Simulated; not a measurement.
The calculation used DFT PBE, scalar-relativistic, plane waves, PAW. All cells share a 420 eV cutoff and Γ-centred k meshes spaced at most about 0.3 Å⁻¹ (about 0.25 or finer for metals, 2π included). No spin polarisation.

All energies are static (0 K, no zero-point motion).

Two forms of TaBi₂O₅ were relaxed alike.

A.

```
CELL_PARAMETERS angstrom
-4.53324 4.53324 3.11000
4.53324 -4.53324 3.11000
4.53324 4.53324 -3.11000
ATOMIC_POSITIONS crystal
Ta 0.22540 0.22540 0.00000
Ta 0.77460 0.77460 0.00000
Bi 0.17846 0.40844 0.58690
Bi 0.59156 0.17846 0.77002
Bi 0.40844 0.82154 0.22998
Bi 0.82154 0.59156 0.41310
O 0.75000 0.25000 0.50000
O 0.47853 0.20587 0.12184
O 0.35669 0.47853 0.27267
O 0.20587 0.08403 0.72733
O 0.08403 0.35669 0.87816
O 0.91597 0.64331 0.12184
O 0.79413 0.91597 0.27267
O 0.64331 0.52147 0.72733
O 0.52147 0.79413 0.87816
O 0.25000 0.75000 0.50000
```

B.

```
CELL_PARAMETERS angstrom
-1.91672 1.91672 8.77959
1.91672 -1.91672 8.77959
1.91672 1.91672 -8.77959
ATOMIC_POSITIONS crystal
Ta 0.01054 0.01054 0.00000
Bi 0.34262 0.34262 0.00000
Bi 0.69025 0.69025 0.00000
O 0.11437 0.11437 0.00000
O 0.98367 0.48367 0.50000
O 0.48367 0.98367 0.50000
O 0.25995 0.75995 0.50000
O 0.75995 0.25995 0.50000
```

Question: Which form is favoured at zero pressure, and by what margin per atom?

Answer: B is lower, by 111 meV/atom. A has space group I4/m (No. 87), 16.0 Å³/atom and a gap of 2.34 eV on its mesh; B has space group I4mm (No. 107), 16.1 Å³/atom and no gap. Counting O atoms around Bi and Ta (those within 1.25 times the shortest such distance or 1.15 times the sum of covalent radii, 1.27 where that leaves under three; a plus sign parts nearer from farther groups), A has Ta 4, Bi 4+4 and B has Ta 5, Bi 4. In A, Ta has 4 O at 1.95 Å, 1 Ta at 2.80 Å, 1 Ta at 3.42 Å and 4 Bi at 3.48 Å; Bi is surrounded by 4 O at 2.33–2.39 Å, 4 O at 2.76–2.78 Å and 2 Ta at 3.48 Å; around O on a site of symmetry -4 lie 4 Bi at 2.39 Å, 4 O at 2.84 Å and 2 O at 3.11 Å; 1 more site not described. In B, Ta has 1 O at 1.82 Å and 4 O at 1.97 Å; Bi on its first site is surrounded by 4 O at 2.40 Å; around O on a site of symmetry 4mm lies 1 Ta at 1.82 Å; 3 more sites not described. Both come from invented guesses. The lowest form computed isn't among them: it has space group Cmcm (No. 63), 16.7 Å³/atom and lies 35 meV/atom below the best shown.

No dispersion correction is applied, so the spacing and binding between layers, chains or molecules are poorly described (I4mm), and this can change margins and order among such cells. These runs have no spin–orbit coupling, which can matter for Bi and Ta. Kohn–Sham gaps at this level usually fall short of measured ones. The missing spin–orbit coupling can work the other way here. In I4mm an odd number of electrons in the primitive cell allows no gap without spin; a larger cell or a magnetic state could open one. A magnetic state wasn't ruled out in cells without spin, among them I4mm. Cells relaxed within their symmetry can be saddle points. Some structure types and database cells were kept out of the candidates from the start, so a known form may be missing.
